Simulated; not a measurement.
**Charge transition levels of an Al vacancy in wurtzite AlN**

Supercell of 287 atoms (a = 12.455 Å, b = 16.180 Å, c = 14.951 Å, α = 90.00°, β = 90.00°, γ = 90.00°), the single k point (¼, ¼, ¼) without its symmetry partners, the program with PAW and plane waves, without spin–orbit coupling. Each charge state was relaxed with PBEsol; where several starts ran, each row takes the lowest. The valence top and gap of the host come from its small cell on a dense mesh, with the band extrema sought between the mesh points, lined up by the mean potential. Energies hold the monopole and alignment terms (assumed dielectric constant 8.5) and put the Fermi level at the host's valence top.

PBEsol (host gap 4.09 eV):

```
charge  energy less that of q = −2 (eV)  moment (μB)  nearest atoms to the placed atom or the middle of the vacant sites (Å)
    −2                            0.000          1.0                                          N 2.10, N 2.10, N 2.10, N 2.19
    −3                            2.100  0 (no spin)                                          N 2.09, N 2.09, N 2.11, N 2.36
```

(1) Where do the PBEsol transition levels lie? A level (q/q′) is [E(q′) − E(q)]/(q − q′).

Semilocal functionals tend to spread a hole or an electron that a hybrid traps.

Answers

(1) Among the charges computed, from the valence top: (−2/−3) at 2.10 eV.

The single transition level lies near the middle of the PBEsol gap, so the vacancy acts as a deep acceptor in its last ionisation step. Of the two charge states, −3 is favoured once the Fermi level rises above 2.10 eV, which fits the vacancy's familiar role as a compensating centre in n-type AlN. Removing Al leaves nitrogen dangling bonds of mainly 2p character, which three extra electrons fill completely. The moment of 1.0 μB at −2 matches one remaining hole in these orbitals, but doesn't reveal whether it sits on one nitrogen or is shared. On capture of the last electron, the farthest listed nitrogen moves from 2.19 to 2.36 Å while the others barely shift; stronger repulsion between the filled lone pairs probably contributes. The host gap of 4.09 eV is well below the known gap of AlN, as expected from a semilocal functional lacking the derivative discontinuity, so the level's depth below the conduction band is probably underestimated. Without formation energies, the level says nothing about how many vacancies would form.

Wall times, where recorded: PBEsol single point (3 runs), 0.7 to 26 s each on 7 to 8 threads, plus one NVIDIA GB300 GPU for 2 of the runs; PBEsol relaxation (2 runs, 287 atoms), 82 s to 1.9 min each on one NVIDIA GB300 GPU, with 8 threads. They ran on 7 to 8 threads of Arm Neoverse V2, plus one NVIDIA GB300 GPU for 4 of the runs. Launch command of the longest: `dft run in.yaml --threads 8 --pin off --max-ram 76000MiB --runs-dir r --events-out ev --progress --plain --backend cuda --devices 0,`. The times give a sense of scale, and aren't a controlled comparison. The machines were shared with other jobs. The program was a development build.
